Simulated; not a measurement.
# LaAs: pressure and energy above zero pressure cell against volume per atom

Plane-wave density functional theory, PAW datasets, Gaussian smearing 0.05 eV: one cell with all forces under 0.002 eV/angstrom; stress (xx yy zz yz xz xy) and pressure positive in compression; spin moments; energy counted from the lowest of this functional's runs near zero pressure. The results are calculated, by an electronic-structure code.

Cell of the first row (space group Fm-3m, No. 225):
```
LaAs
1.0
      0.0000     3.0625     3.0625
      3.0625     0.0000     3.0625
      3.0625     3.0625     0.0000
La As
1 1
Direct
  0.50000 0.50000 0.50000
  0.00000 0.00000 0.00000
```

Settings of every row: functional revPBE; exact exchange fraction 0; fraction rule fixed; exchange screening 0 Å⁻¹; dispersion none; spin treatment none; moment partition spheres; spin axis none; wave cutoff 420 eV; k mesh 6x6x6; SCF start atoms; lower state search light; symmetry use detected.

Atom first moment, atom hubbard u: 0 on all atoms.

Limits: no spin-orbit coupling, which matters for these elements.

```
row  volume per atom (Å³)  pressure (GPa)  energy above zero pressure cell (meV per atom)
  1                28.723            3.67                                           16.91
  2                29.072               ?                                               ?
  3                29.426            1.88                                            4.81
  4                29.677             1.3                                            2.33
  5                30.283           -0.01                                               0
  6                30.889           -1.18                                            2.36
  7                31.494           -2.22                                            8.88
```

Question: what pressure and energy above zero pressure cell should row 2 give?

Worked fit of pressure. Take u = (V_r/V)^(2/3) − 1 with V_r = 29.98 Å³ an atom, which is twice the finite (Eulerian) strain; such expansions in the strain, on which the Birch-Murnaghan equation of state is built, carry the rest volume and the bulk modulus. The shown rows have u = 0.02897, 0.01251, 0.0068, -0.00668, -0.01972, -0.03231. Least squares give pressure = 0.625 + 97.03 × u + 277.6 × u² GPa; a straight line predicts inner rows, each left out in turn, worse (root mean square 0.098 against 0.0024 GPa). All shown rows lie on it to the printed digit. The pressure vanishes at u = -0.0066, or V = 30.28 Å³ an atom, and there the bulk modulus at fixed shape and fractions is B = −V dP/dV = (2/3)(1 + u) dP/du = 61.8 GPa. The withheld row has u = 0.02071, so the fit gives 0.625 + 97.03 × (0.02071) + 277.6 × (0.02071)² = 2.75 GPa.

The calculation gave 2.76 GPa. The fit lies 0.01 GPa (0.17 % of the column's range) below it, one unit of the last digit.

Worked fit of energy above zero pressure cell. Take u = (V_r/V)^(2/3) − 1 with V_r = 29.98 Å³ an atom, which is twice the finite (Eulerian) strain; such expansions in the strain, on which the Birch-Murnaghan equation of state is built, carry the rest volume and the bulk modulus. The shown rows have u = 0.02897, 0.01251, 0.0068, -0.00668, -0.01972, -0.03231. Least squares give energy above zero pressure cell = 0.547 + 171.38 × u + 13442.6 × u² + 4806 × u³ meV per atom; a parabola predicts inner rows, each left out in turn, worse (root mean square 0.046 against 0.0082 meV per atom). The rows lie off it by 0.00, 0.01, -0.01, 0.00, 0.00, 0.00. Its lowest point lies at u = -0.0064, or V = 30.27 Å³ an atom, and the curvature there gives the bulk modulus at fixed shape and fractions, B = (4/9)(1 + u)² E″(u)/V = 62 GPa. The withheld row has u = 0.02071, so the fit gives 0.547 + 171.38 × (0.02071) + 13442.6 × (0.02071)² + 4806 × (0.02071)³ = 9.90 meV per atom.

The calculation gave 9.93 meV per atom. The fit lies 0.03 meV per atom (0.18 % of the column's range) below it; its largest miss of a shown row is 0.01 meV per atom.

Time and hardware: 7 timed runs behind this (revPBE single point; inputs of 2 atoms) took 0.42 to 1.4 s of wall time each (median 0.45 s), on 4 threads of Intel Xeon Platinum 8488C (Sapphire Rapids). Launch command: `dft run input.yaml --threads 4 --pin off --max-ram 6144MiB --backend cpu --events-out ev --progress --plain --runs-dir out`. The hosts were shared, so the times are rough. The program was a development build.
